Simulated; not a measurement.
This is a single-point calculation with the program on a free-standing 1T monolayer of SnS2; the level of theory is r2SCAN+SOC. The cell was relaxed with r2SCAN and then strained (uniaxial -3.0 % along x, other directions held), with the atoms relaxed again with r2SCAN; k points keep the names of the unstrained zone.

Input file:
```yaml
crystal:
  lattice:
    - [3.5604620159, 0.0, 0.0]
    - [-1.7802310079, 3.1788150051, 0.0]
    - [0.0, 0.0, 29.6879249488]
  atoms:
    - { symbol: Sn, position: [0.0, 0.0, 0.3031535554] }
    - { symbol: S, position: [0.3327674445, 0.665534889, 0.3530371058] }
    - { symbol: S, position: [0.6672325555, 0.334465111, 0.253270005] }
  periodic: [true, true, false]
kpoints:
  mp_grid: { grid: [12, 12, 1] }
  band_path:
    path:
      - [0.0, 0.0, 0.0]
      - [0.5, 0.0, 0.0]
      - [0.3333333333, 0.3333333333, 0.0]
      - [0.0, 0.140625, 0.0]
    npoints: 1
hamiltonian:
  xc: r2scan
scf:
  occupations: { method: fixed }
  n_extra_bands: 8
magnetization:
  noncollinear: true
  spin_orbit: true
output:
  forces: true
  stress: true
  eigenvalues: true
  write_density: true
  write_potential: true
  elf: true
  volumetric_format: npy
```

Wall time 24 s on 1 × NVIDIA H100 80GB HBM3 with 2 threads of AMD EPYC 7R13 Processor (Zen 3) (shared host), load about 2.5 per core; peak host memory 2.2 GiB.

**Question.** What does the program print?

**Answer.** The output, standing remarks left out:
```
Functional definition: r2SCAN
Crystal: 3 atoms, lattice volume = 336.009 Å³
Basis set: ecut = 500 eV, 8629 PW (Γ)
Bands: 34, of which v1, the nominal top of the filled ones, is band 26 counted from 1 (25 counted from 0)
Symmetry: 4 space group operations + 4 with time reversal
Magnetic group: BNS 12.59 (UNI 66)
k-points: 43 of 144
preconditioner: auto → none  [insulator: Δε(μ)=2.158 eV  ℏωp=10.3 eV]
WARN: The output density's exchange-correlation potential varies sharply where the density is thin. Do not read a vacuum level from v_tot or v_xc, or from such a field of the output density. […]
Free energy (F): -7840.871349 eV
Fermi energy:    -6.917095 eV
--- Forces (eV/Å), atoms counted from 1 ---
  atom   1  Sn      0.00000      0.00000      0.00000
  atom   2  S       0.00000      0.00028    -0.00296
  atom   3  S       0.00000    -0.00028      0.00296
--- 2D stress c σ (N/m, compression-positive) ---
        2.654855       0.000000       0.000000
        0.000000       0.577302       0.000000
        0.000000       0.000000       0.000000
  P = ½ c Tr σ = 1.6161 N/m
```
Iteration counts and the last digits belong to this one run.

Levels at the listed points, from bands.tsv (eV from the Fermi energy, bands near the gap, counted from 0):
```tsv
# k_distance	band_16	band_17	band_18	band_19	band_20	band_21	band_22	band_23	band_24	band_25	band_26	band_27	band_28	band_29	band_30	band_31	band_32	band_33
# fermi_ev = -6.917095
# [0, 0, 0] at k_distance = 0.000000
# [0.5, 0, 0] at k_distance = 1.011301
# [0.3333333333, 0.3333333333, 0] at k_distance = 1.586354
# [0, 0.140625, 0] at k_distance = 2.508632
# levels_relative_to = fermi_ev
0.000	-1.157	-1.157	-0.667	-0.667	-0.477	-0.477	-0.268	-0.268	-0.085	-0.085	3.031	3.031	4.325	4.325	5.719	5.719	6.189	6.189
1.011	-4.715	-4.715	-2.587	-2.587	-2.231	-2.231	-0.706	-0.706	-0.457	-0.457	1.769	1.769	5.091	5.091	6.642	6.642	6.710	6.710
1.586	-3.928	-3.928	-3.822	-3.822	-3.467	-3.467	-0.888	-0.888	-0.824	-0.824	2.987	2.987	6.443	6.443	6.663	6.663	8.185	8.185
2.509	-2.075	-2.075	-1.123	-1.123	-0.981	-0.981	-0.915	-0.915	0.004	0.004	3.489	3.489	5.252	5.252	5.798	5.798	6.579	6.579
```
In order the rows are Γ, M, K, Γ–M (0.28).

Planar averages along the third cell vector, from rho_z.tsv and v_z.tsv (valence density with its augmentation; electrostatic potential energy of an electron):
```tsv
z (Å)	ρ (e/Å³)	v_es (eV)
3.69	0.0000	0.00
4.35	0.0001	0.00
5.15	0.0012	-0.02
5.81	0.0102	-0.17
6.47	0.0810	-1.48
7.26	0.3255	-10.05
7.92	0.3974	-11.84
8.58	0.6767	-10.14
9.37	0.7601	-9.76
10.03	0.3986	-11.81
10.69	0.3313	-10.41
11.48	0.0949	-1.76
12.14	0.0122	-0.21
12.80	0.0014	-0.02
13.59	0.0001	0.00
14.25	0.0000	0.00
```

With r2SCAN+SOC the valence top lies at Γ–M (0.28 of the way from Γ) and the conduction bottom at M, 1.76 eV higher; the smallest vertical gap, at M, is 2.23 eV. With the atoms held, the mean in-plane stress is +1.62 N/m (compression positive).

Non-magnetic throughout. Whether this structure exists isn't addressed.
